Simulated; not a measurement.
The system is CuO.

```
Cu O
1.0
     0.00000    2.32725    2.32725
     2.32725    0.00000    2.32725
     2.32725    2.32725    0.00000
Cu O
1 1
Direct
  0.00000 0.00000 0.00000
  0.25000 0.25000 0.25000
```

Measurements of this composition are mostly on another form, of space group No. 15.

Base run:

* Program: an electronic-structure code
* Functional: PBE
* Potentials or basis: built-in PAW
* Cutoff: 250 eV
* Density cutoff: 1000 eV
* k mesh: 10 × 10 × 10
* Occupations: fermi-dirac, width 0.05 eV
* Spin: no spin polarisation

Its results: band gap on the k mesh none (metal or under the smearing width); pressure -17.6 GPa.

Q: After a change of settings the same cell gave: band gap on the k mesh none (metal or under the smearing width); pressure -9.6 GPa. Which change was it?
A. cutoff from 250 eV to 420 eV (not typed: the program's choice for these potentials); k mesh from 10 × 10 × 10 to 13 × 13 × 13
B. functional from PBE to r2SCAN; cutoff from 250 eV to 500 eV (not typed: the program's choice for these potentials); hubbard terms from none to Cu d U = 4.5 eV; hubbard projectors from none to ortho-atomic (the default)
C. functional from PBE to PBEsol; cutoff from 250 eV to 420 eV (not typed: the program's choice for these potentials); hubbard terms from none to Cu d U = 4.5 eV; hubbard projectors from none to ortho-atomic (the default)
D. functional from PBE to LDA; cutoff from 250 eV to 420 eV (not typed: the program's choice for these potentials); hubbard terms from none to Cu d U = 5.3 eV; hubbard projectors from none to ortho-atomic (the default)

A: A.

Caveats: an odd number of electrons without spin polarisation forces a metal; a magnetic or distorted state may lie lower; the run has no spin polarisation; semilocal functionals often make such compounds metallic where correlation or magnetic order opens a gap, which also shifts bond lengths; so large a pressure means that the cell lies far from this level's equilibrium, or that cutoff or potentials fall short (some runs); the pressure holds a Pulay correction of +143.6 GPa for the finite cutoff (some runs); the cutoff lies under the one recommended for these potentials (some runs).

Wall time of the runs with 2 atoms in the input: PBE single point (3 runs), 0.87 to 2.4 s each; LDA+U band structure, 3.6 s; PBEsol+U band structure, 3.7 s; r2SCAN+U band structure, 6.3 s. They ran on 2 threads of Arm Neoverse V1. Launch command: `dft run input.yaml --threads 2 --pin off --max-ram 5632MiB --backend cpu --events-out ev --progress --plain --runs-dir out`. This isn't a like-for-like benchmark. The hosts were shared, and the program was a development build.
